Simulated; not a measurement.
# ZrO2: a closer look at a trial structure

Aim: for this structure of ZrO2, compute bands, density of states and charges, tighten the relaxation, compute its phonons and get its elastic tensor.

Program: an electronic-structure code. Level of theory: DFT PBE, scalar-relativistic, plane waves, PAW. These are calculated values, not measurements.

1 further run of the same task is left out (it didn't finish).

### 1 The system as given

It takes space group Fm-3m (No. 225, cubic). Conventional cell: a = 5.116 Å, b = 5.116 Å, c = 5.116 Å, α = 90.00°, β = 90.00°, γ = 90.00°. Zr (site symmetry m-3m) is surrounded by 8 O at 2.22 Å. Around O (site symmetry -43m) lie 4 Zr at 2.22 Å.

As a file:

```xyz
3
Lattice="0.0000 2.5579 2.5579 2.5579 0.0000 2.5579 2.5579 2.5579 0.0000" Properties=species:S:1:pos:R:3 pbc="T T T"
Zr    0.0000    0.0000    0.0000
O     1.2790    1.2790    1.2790
O     3.8369    3.8369    3.8369
```

The cell was relaxed beforehand at this level, from a generated guess; it is a trial structure. At a tolerance of 0.02 Å it has space group Fm-3m (No. 225); it has 11.16 Å³/atom, an uncorrected energy of -3.35 eV/atom over the elements.

### 2 Static run: bands, density of states and charges

input.yaml reads:

```yaml
crystal:
  lattice:
    - [0.0, 2.5579477472, 2.5579477472]
    - [2.5579477472, 0.0, 2.5579477472]
    - [2.5579477472, 2.5579477472, 0.0]
  atoms:
    - { symbol: Zr, position: [0.0, 0.0, 0.0] }
    - { symbol: O, position: [0.25, 0.25, 0.25] }
    - { symbol: O, position: [0.75, 0.75, 0.75] }
basis:
  ecutwfc: 420
kpoints:
  mp_grid: { grid: [8, 8, 8] }
  band_path:
    path:
      - [[0.0, 0.0, 0.0], [0.5, 0.0, 0.5], [0.625, 0.25, 0.625]]
      - [[0.375, 0.375, 0.75], [0.0, 0.0, 0.0], [0.5, 0.5, 0.5], [0.5, 0.25, 0.75], [0.5, 0.0, 0.5]]
    npoints: 14
hamiltonian:
  xc: pbe
scf:
  occupations: { method: gaussian, width: 0.02 }
  n_extra_bands: 7
output:
  forces: true
  stress: true
  eigenvalues: true
  populations: true
  dos: { projected: true, de: 0.02, nscf_kmesh: { grid: [12, 12, 12] } }
  bader: true
  write_density: true
  write_potential: true
  elf: true
  volumetric_format: npy
```

On the command line:

```console
> dft run input.yaml --threads 1 --pin off --max-ram 2048MiB --backend cpu --events-out ev --progress --plain --runs-dir out
```

Standard output:

```text
Warning: RAYON_NUM_THREADS=1 ignored (pool sized by the plan → 1); use --threads N
scf.n_extra_bands = 7 over 12 filled bands (N_el = 24.0): the run solves 19 bands
Engine: dft, aarch64-unknown-linux-gnu
Pseudopotentials: kind: paw
Pseudopotential: Zr, paw, valence charge 12, recommended cutoff 420 eV (normal), Zr.paw
Pseudopotential: O, paw, valence charge 6, recommended cutoff 420 eV (normal), O.paw
Functional definition: PBE
  parameter kappa = 0.804
  parameter beta = 0.06672455060314922
  exchange = pbe_x(kappa = kappa, mu = beta*pi^2/3)
  correlation = pbe_c(beta = beta)
Crystal: 3 atoms, lattice volume = 33.474 Å³
Basis set: ecut = 420 eV, 645 PW (Γ), exchange–correlation on 50×50×50 points (8 copies of the dense FFT grid, shifted against one another)
Bands: 19, of which v1, the nominal top of the filled ones, is band 12 counted from 1 (11 counted from 0)
Symmetry: 48 space group operations
Space group: Fm-3m (ITA 225), of the structure as read, at distance tolerance 3.2e-5 Å
k-points: 29 of 512
Non-local potential: Zr, projectors of the file, l = 0: 3, l = 1: 2, l = 2: 2, l = 3: 2
Non-local potential: O, projectors of the file, l = 0: 2, l = 1: 2, l = 2: 1
PAW form: soft (Blöchl's): semilocal exchange-correlation on the pseudo side does not see the compensation charge
PAW one-centre angular grid: Zr, 590 points (default); XC on 64 Gauss nodes
PAW one-centre angular grid: O, 110 points (default); XC on 64 Gauss nodes
Initial density: superposition of atomic densities (neutral atoms: chi_scale 0, normalization atom), corrected by the library's trained network
Initial wavefunctions: pseudopotential atomic-orbital guess
Functional: x = pbe(κ = 0.804, μ = 0.2195149727645171), c = pbe(β = 0.06672455060314922)
SCF iter   1: F=—  HF=-5323.820487 eV  |F-HF|=—  |Δ(HF+E_count)|=         —  Δρ=2.19e-3  dr2=1.15e-3  ethr=1.77e-3  ⟨swp⟩=5.9  Hψ=2432  notcnv=0  defer=2
preconditioner: auto → none  [insulator: Δε(μ)=3.350 eV  Ē_g=19.442 eV  σ=0.020 eV  W_gap=1.00  n_scr=14 (ndim 8)  ℏωp=30.1 eV  f_vac=0.025  D(μ)=0.00/eV (n_scr^D=0)  ε∞_Penn≈3.4]
SCF iter   2: F=—  HF=-5323.820328 eV  |F-HF|=—  |Δ(HF+E_count)|=   1.59e-4  Δρ=1.52e-3  dr2=6.35e-4  ethr=4.79e-6  ⟨swp⟩=2.1  Hψ=1290  notcnv=0  defer=36
SCF iter   3: F=—  HF=-5323.820198 eV  |F-HF|=—  |Δ(HF+E_count)|=   1.30e-4  Δρ=5.73e-4  dr2=1.79e-5  ethr=2.65e-6  ⟨swp⟩=2.2  Hψ=774  notcnv=0  defer=36
SCF iter   4: F=—  HF=-5323.820350 eV  |F-HF|=—  |Δ(HF+E_count)|=   1.52e-4  Δρ=1.87e-4  dr2=2.06e-6  ethr=7.45e-8  ⟨swp⟩=2.0  Hψ=887  notcnv=0  defer=36
iter 5 did not close the SCF: its close was put off for the readings that it lacked (scf_convergence_deferred on its scf_iter line)
SCF iter   5: F=-5323.820359 eV  HF=-5323.820359 eV  |F-HF|=5.28e-8  |Δ(HF+E_count)|=   9.08e-6  Δρ=1.58e-5  dr2=3.40e-8  ethr=8.59e-9  ⟨swp⟩=2.0  Hψ=859  notcnv=0  defer=36
SCF iter   6: F=-5323.820359 eV  HF=-5323.820359 eV  |F-HF|=1.59e-10  |Δ(HF+E_count)|=   6.70e-8  Δρ=2.28e-6  dr2=9.09e-10  ethr=1.42e-10  ⟨swp⟩=9.0  Hψ=3295  notcnv=0
SCF 1 converged in 6 iterations: F = -5323.820359 eV  dr2 = 9.09e-10
NSCF: frozen V_eff on 86 k-points
NSCF: frozen V_eff on 72 k-points
SCF converged after 6 iterations
Free energy (F): -5323.820359 eV
Harris-Foulkes:  -5323.820359 eV  (|F-HF|=1.59e-10)
Internal energy: -5323.820359 eV  (E = F + TS)
E sigma→0 (E₀):  -5323.820359 eV
Fermi energy:    13.564710 eV
--- Per-component energies (eV) ---
  E_band       = -66.667667
  E_kinetic    = 686.587658
  E_local      = -1151.703671  (includes V_loc(G=0)·N_el)
  E_nonlocal   = 171.102979
  E_hartree    = 379.860734
  E_xc         = -311.768177
  E_vxc        = -382.578455  (∫ρ·V_xc dr)
  E_paw        = -3268.712096  (= ΣΔE_a)
  E_vpaw       = -149.801833  (= ΣTr[D̂ρ^β])
  E_aug_tail   = 0.004986  (compensation charges beyond the density's cutoff)
  E_ewald      = -1829.192772
  E_smearing   = -0.000000  (= −TS)
  E_closure    = -0.000000  (closes the sum)
  Σ components = -5323.820359   (vs F -5323.820359, Δ=0.00e0)
--- Forces (eV/Å), atoms counted from 1 ---
  atom   1  Zr    -0.00000000     0.00000000     0.00000000
  atom   2  O      0.00000000    -0.00000000     0.00000000
  atom   3  O     -0.00000000     0.00000000     0.00000000
  max |Σ_I F_I| component: 4.19e-18 eV/Å
--- Stress (GPa, compression-positive) ---
       -0.005929       0.000000      -0.000000
        0.000000      -0.005929       0.000000
        0.000000      -0.000000      -0.005929
  P = ⅓ Tr σ = -0.0059 GPa (-0.059 kbar)
--- Band table (eV; the first three rows and the last of 29) ---
  k-point 0: bands = ["-36.2479", "-14.0648", "-14.0648", "-14.0648", "-6.2189", "-3.7143", "6.7627", "6.7627", "6.7627", "11.3785", "11.3785", "11.3785", "15.2232", "15.2232", "18.3731", "21.0867", "21.0867", "21.0867", "26.1723"]
  k-point 1: bands = ["-36.2416", "-14.1682", "-14.0745", "-14.0745", "-6.0111", "-3.8647", "6.9101", "6.9101", "7.1691", "11.0123", "11.1061", "11.1061", "15.4987", "15.4987", "18.8425", "20.5874", "20.8673", "20.8673", "25.8129"]
  k-point 2: bands = ["-36.2263", "-14.4023", "-14.0978", "-14.0978", "-5.5592", "-4.1397", "7.2730", "7.2730", "8.1320", "10.2828", "10.6245", "10.6245", "15.8951", "15.8951", "18.6208", "20.4545", "20.4545", "20.8487", "25.0976"]
  k-point 28: bands = ["-36.1903", "-14.5014", "-14.5014", "-14.2317", "-4.5219", "-4.5219", "7.2297", "7.3091", "9.5552", "9.5552", "10.5476", "11.7090", "16.2824", "16.4107", "18.0627", "18.0627", "19.1871", "24.1325", "27.6647"]
--- Löwdin populations: 3 sites ---
  site symbol       q [e]
     0     Zr     10.5105
     1      O      6.6937
     2      O      6.6937
  spilling = 0.004253 (of n_electrons = 24.000000)
--- Bader charges: 3 sites ---
  site symbol  charge [e]  shift [e]
     0     Zr      2.6322     0.0008
     1      O     -1.3161     0.0004
     2      O     -1.3161     0.0004
  estimated error of the sums over rays = 2.4e-4 e
```

It took 27 s on 1 thread of Arm Neoverse N1, shared host; peak memory 0.28 GiB.

By site:

```csv
atom,Löwdin electrons,Bader charge (e),Bader volume (Å³)
Zr1,10.51,+2.63,10.0
O2,6.69,-1.32,11.8
O3,6.69,-1.32,11.8
```

From bands.tsv, the levels nearest the gap at the path's corners, in eV from the valence-band top:

```tsv
point	band 9	band 10	band 11	band 12	band 13	band 14	band 15	band 16
Γ	-5.14	-0.53	-0.53	-0.53	3.32	3.32	6.47	9.18
X	-3.12	-1.49	-1.49	0.00	3.75	4.65	5.69	7.15
U	-3.04	-2.17	-1.20	-0.33	3.97	4.66	6.03	6.57
K	-3.04	-2.17	-1.20	-0.33	3.97	4.66	6.03	6.57
Γ	-5.14	-0.53	-0.53	-0.53	3.32	3.32	6.47	9.18
L	-2.50	-2.46	-1.63	-1.63	3.94	3.94	5.94	8.30
W	-2.35	-2.35	-1.36	-0.20	4.38	4.50	6.16	6.16
X	-3.12	-1.49	-1.49	0.00	3.75	4.65	5.69	7.15
```

Highest filled and lowest empty level along the path:

```
distance (1/Å)  highest filled (eV)  lowest empty (eV)
          0.00                -0.53               3.32
          0.35                -0.49               3.53
          0.70                -0.66               4.07
          1.05                -0.39               3.81
          1.29                 0.00               3.76
          1.41                -0.04               3.84
          1.54                -0.15               3.94
          1.66                -0.33               3.97
          1.94                -0.73               3.81
          2.31                -0.48               3.78
          2.69                -0.49               3.52
          3.04                -0.55               3.34
          3.34                -1.01               3.79
          3.65                -1.48               4.06
          3.95                -1.62               3.95
          4.21                -1.39               3.96
          4.46                -1.10               4.06
          4.71                -0.44               4.27
          4.94                -0.19               4.36
          5.12                -0.14               4.14
          5.29                -0.05               3.89
          5.47                 0.00               3.75
```

Counts of states by energy window (eV from the valence-band top), total and by projection:

```
from  to  total  Zr 4d  O 2p
  -5  -4   2.68   0.72  1.87
  -4  -3   2.55   0.38  2.03
  -3  -2   1.68   0.18  1.40
  -2  -1   2.97   0.28  2.59
  -1   0   1.75   0.08  1.63
   0   1   0.00   0.00  0.00
   1   2   0.00   0.00  0.00
   2   3   0.00   0.00  0.00
   3   4   1.32   1.19  0.10
   4   5   2.68   2.32  0.31
   5   6   0.26   0.20  0.01
   6   7   2.28   1.56  0.26
   7   8   2.42   1.58  0.59
   8   9   1.20   0.72  0.36
```

Below -5 eV lie 12 or so more states.

The maps below are laid out on this run's own conventional cell (a, b, c = 5.116, 5.116, 5.116 Å).

Density in a lattice plane of the grid's cell (edges 5.12 and 5.12 Å, at 0.250 of the third edge), which holds O.

Ten even steps from ' ' (0.13 e/Å³) to '@' (7.12 e/Å³):
```
                                                
          ......                  ......        
        ..------..              ..------..      
      ..==**%%**==..          ..==**%%**==..    
      ::++%%@@%%++::          ::++%%@@%%++::    
      ..==**%%**==..          ..==**%%**==..    
        ..------..              ..------..      
          ......                  ......        
                                                
                                                
                                                
          ......                  ......        
        ..------..              ..------..      
      ..==**%%**==..          ..==**%%**==..    
      ::++%%@@%%++::          ::++%%@@%%++::    
      ..==**%%**==..          ..==**%%**==..    
        ..------..              ..------..      
          ......                  ......        
                                                
                                                
```
Columns run along the first of these edges and rows up along the second, over one cell in 24 and 20 even steps from the bottom left corner. Atoms in the plane (fractional): O at (0.25, 0.25), O at (0.75, 0.75), O at (0.25, 0.75), O at (0.75, 0.25).

ELF in the same plane.

Ten even steps from '0' (0.04) to '9' (0.81):
```
000123332100000123332100
002578887520002578887520
015899999851015899999851
027998789972027998789972
027996469972027996469972
027998789972027998789972
015899999851015899999851
002578887520002578887520
000123332100000123332100
000000000000000000000000
000123332100000123332100
002578887520002578887520
015899999851015899999851
027998789972027998789972
027996469972027996469972
027998789972027998789972
015899999851015899999851
002578887520002578887520
000123332100000123332100
000000000000000000000000
```
Columns run along the first of these edges and rows up along the second, over one cell in 24 and 20 even steps from the bottom left corner. Atoms in the plane (fractional): O at (0.25, 0.25), O at (0.75, 0.75), O at (0.25, 0.75), O at (0.75, 0.25).

Both are smooth fields of the valence electrons: close to the nuclei they are not physical.

The highest ELF values outside the cores: 0.83 in the shell around O, 0.6 Å from O.

### 3 Relaxing to 0.001 eV/Å, on the response runs' mesh and smearing

input.yaml reads:

```yaml
crystal:
  lattice:
    - [0.0, 2.5579477472, 2.5579477472]
    - [2.5579477472, 0.0, 2.5579477472]
    - [2.5579477472, 2.5579477472, 0.0]
  atoms:
    - { symbol: Zr, position: [0.0, 0.0, 0.0] }
    - { symbol: O, position: [0.25, 0.25, 0.25] }
    - { symbol: O, position: [0.75, 0.75, 0.75] }
basis:
  ecutwfc: 420
kpoints:
  mp_grid: { grid: [8, 8, 8] }
hamiltonian:
  xc: pbe
scf:
  occupations: { method: fixed }
output:
  forces: true
  stress: true
  eigenvalues: true
relax:
  adjacent_minimum: "off"
  f_tol: 0.001
  max_steps: 60
  cell: { stress_tol: 0.01 }
```

On the command line:

```console
> dft run input.yaml --threads 1 --pin off --max-ram 2048MiB --backend cpu --events-out ev --progress --plain --runs-dir out
```

Standard output, shortened:

```text
Warning: RAYON_NUM_THREADS=1 ignored (pool sized by the plan → 1); use --threads N
[...]
[... 4 set-up lines as earlier in the session ...]
[...]
Crystal: 3 atoms, lattice volume = 33.474 Å³
[...]
--- Relaxed structure (1 steps of the walk, 1 accepted, 1 SCFs on fresh bases) ---
  F+E_penalty+E_count = -5323.82035898 eV   max|allowed force component| = 2.361e-18 eV/Å   (the final SCF, on the basis selected at the relaxed cell)
  cell:  # Å, volume = 33.4738 Å³
    - [0.0, 2.5579477472, 2.5579477472]
    - [2.5579477472, 0.0, 2.5579477472]
    - [2.5579477472, 2.5579477472, 0.0]
  atoms:
    - { symbol: Zr, position: [0.0, 0.0, 0.0] }
    - { symbol: O, position: [0.25, 0.25, 0.25] }
    - { symbol: O, position: [0.75, 0.75, 0.75] }
```

Run time: 4.6 s. Hardware: 1 thread of Arm Neoverse N1, shared host; peak memory 0.27 GiB.

The steps of the relaxation:

| step | E - E(step 1) (eV/cell) | largest force component (eV/Å) | pressure (GPa) | volume (Å³) |
| --- | --- | --- | --- | --- |
| 1 | 0.0000 | 0.0000 | -0.01 | 33.47 |
| 2 | 0.0000 | 0.0000 | -0.01 | 33.47 |

Step 1 is the start. Step 2 repeats the geometry before it on a plane-wave basis chosen anew for that cell, so its energy need not be comparable with the rows above.

Lengths and angles in the start's conventional setting:

|  | before | after | change |
| --- | --- | --- | --- |
| a (Å) | 5.116 | 5.116 | 0.0 % |
| b (Å) | 5.116 | 5.116 | 0.0 % |
| c (Å) | 5.116 | 5.116 | 0.0 % |
| volume (Å³/atom) | 11.16 | 11.16 | 0.0 % |
| shortest distance (Å) | 2.215 | 2.215 | 0.0 % |
| space group (0.01 Å) | Fm-3m | Fm-3m | same |

The run keeps the 48 symmetry operations of the start, so it could not have lowered the symmetry.

### 4 Changed: mp_grid.shift [0.5, 0.5, 0.5], xc r2scan

input.yaml: that of step 3 with these lines changed.

```diff
@@ -12,5 +12,5 @@
 kpoints:
-  mp_grid: { grid: [8, 8, 8] }
+  mp_grid: { grid: [8, 8, 8], shift: [0.5, 0.5, 0.5] }
 hamiltonian:
-  xc: pbe
+  xc: r2scan
 scf:
@@ -19,8 +19,3 @@
   forces: true
+  eigenvalues: true
   stress: true
-  eigenvalues: true
-relax:
-  adjacent_minimum: "off"
-  f_tol: 0.001
-  max_steps: 60
-  cell: { stress_tol: 0.01 }
```

On the command line:

```console
> dft run input.yaml --threads 1 --pin off --max-ram 2048MiB --backend cpu --events-out ev --progress --plain --runs-dir out
```

Standard output, shortened:

```text
Warning: basis.ecutwfc = 420 eV is below the records' recommended 500 eV, and the density's cutoff is lower with it unless basis.ecutrho_ratio is high enough to keep the records' density cutoff: compare with a run at a higher cutoff
Warning: crystal.symmetry: narrowed to the stabiliser of the k-point mesh — unitary ops 48 → 12; excluded 36 operations that carry a point of the 8×8×8 mesh (shift [0.5, 0.5, 0.5]) off the mesh (the run samples exactly the mesh kpoints.mp_grid names, as under crystal.symmetry.detect: [...]
Warning: RAYON_NUM_THREADS=1 ignored (pool sized by the plan → 1); use --threads N
[...]
[... 1 set-up line as earlier in the session ...]
[...]
SCF converged after 6 iterations
Free energy (F): -5338.042255 eV
[...]
E sigma→0 (E₀):  -5338.042255 eV
Fermi energy:    11.499221 eV
[...]
--- Forces (eV/Å), atoms counted from 1 ---
  atom   1  Zr    -0.00000000     0.00000000    -0.00000000
  atom   2  O     -0.00000927    -0.00000927    -0.00000927
  atom   3  O      0.00000927     0.00000927     0.00000927
[...]
--- Stress (GPa, compression-positive) ---
       -3.878597      -0.000864      -0.000864
       -0.000864      -3.878597      -0.000864
       -0.000864      -0.000864      -3.878597
  P = ⅓ Tr σ = -3.8786 GPa (-38.786 kbar)
--- Band table (eV; the first three rows and the last of 60) ---
  k-point 0: bands = ["-38.0667", "-15.1841", "-15.1574", "-15.1574", "-7.4742", "-5.0968", "6.4051", "6.4051", "6.4732", "10.9498", "10.9763", "10.9763", "15.5043", "15.5043", "18.8027", "21.2067"]
[...]
```

Wall time 6.2 s (1 thread of Arm Neoverse N1, shared host); peak memory 0.35 GiB.

| run | ending | energy change | pressure (GPa) | gap (eV) | force (eV/Å) | cycles | time |
| --- | --- | --- | --- | --- | --- | --- | --- |
| step 3 | converged | - | 0.0 | 3.32 | 0.00 | 14 | 4.6 s |
| variant | converged | not comparable | -3.9 | 4.01 | 0.00 | 6 | 6.2 s |

Total energies don't compare across a change of functional; the pressure goes from 0.0 to -3.9 GPa and the gap on the mesh goes from 3.32 to 4.01 eV. The k-point mesh changed too. The cutoff is under what these potentials recommend, as the log warns, so basis error is mixed in.

### 5 Phonon dispersion

input.yaml: that of step 3 with these lines changed.

```diff
@@ -18,9 +18,14 @@
 output:
-  forces: true
-  stress: true
   eigenvalues: true
-relax:
-  adjacent_minimum: "off"
-  f_tol: 0.001
-  max_steps: 60
-  cell: { stress_tol: 0.01 }
+phonons:
+  method: dfpt
+  dielectric: true
+  rigid_motions: translations
+  eigenvectors: true
+  qmesh: [4, 4, 4]
+  temperatures: { t_max: 1000, t_step: 100 }
+  qpath:
+    path:
+      - [[0.0, 0.0, 0.0], [0.5, 0.0, 0.5], [0.625, 0.25, 0.625]]
+      - [[0.375, 0.375, 0.75], [0.0, 0.0, 0.0], [0.5, 0.5, 0.5], [0.5, 0.25, 0.75], [0.5, 0.0, 0.5]]
+    npoints: 8
```

On the command line:

```console
> dft run input.yaml --threads 1 --pin off --max-ram 2048MiB --backend cpu --events-out ev --progress --plain --runs-dir out
```

Standard output, shortened:

```text
Warning: phonons: the dynamical matrix that this run interpolates holds no multipole term above the dipole-dipole one, and a site of this crystal is no centre of inversion, so its interpolated transverse optical and acoustic branches and sound speeds can stay off near Gamma, and the [...]
Warning: RAYON_NUM_THREADS=1 ignored (pool sized by the plan → 1); use --threads N
[...]
[... 3 set-up lines as earlier in the session ...]
[...]
  sum rule: each row above includes the acoustic sum rule's correction from the zone centre's row sums; it moved no ω² by more than (1.95 cm⁻¹)²
  mesh force constants: q→R imaginary residual 6.20e-18; ASR residual 2.230e-4 → 0.000e0 eV/Å²; symmetrization residual 1.066e-14 eV/Å²
  interpolated dispersion: 51 rows × 9 modes
  density of states and harmonic sums: on the 24×24×24 q-mesh, interpolated from the force constants of a 4×4×4 supercell (with the dipole–dipole term)
  largest difference from the sums on the solved wave vectors: F 1.36e-2 eV, S 1.76e-5 and C_V 4.27e-6 eV/K
[...]
```

Wall time 8.7 min (1 thread of Arm Neoverse N1, shared host); peak memory 0.91 GiB.

Frequencies at the path's corners, from the force constants of the 4×4×4 mesh (cm⁻¹):

```
point                           frequencies
    X  220i 114 114 280 280 343 535 535 663
    U  113i 109 193 252 334 342 509 546 644
    K  113i 109 193 252 334 342 509 546 644
    L   107 107 239 378 378 484 484 494 564
    W   81i 119 211 244 244 439 439 575 637
```

Phonon density of states in bins of 40 cm⁻¹:

bin centre (cm⁻¹), share of modes (%) and a bar:
```
     -220        0.1 
     -180        0.3 
     -140        0.4 #
     -100        0.3 #
      -60        0.3 
      -20        0.2 
       20        0.4 #
       60        1.4 ###
      100       13.9 ##############################
      140        5.3 ###########
      180        2.6 ######
      220       10.4 #######################
      260        8.5 ##################
      300        5.9 #############
      340        5.6 ############
      380        4.7 ##########
      420        4.1 #########
      460        4.3 #########
      500        6.2 #############
      540       12.7 ############################
      580        2.7 ######
      620        7.7 #################
      660        2.2 #####
```

With imaginary modes the harmonic sums leave part of the spectrum out, so they are not quoted.

(Part 1 of 2 ends here.)
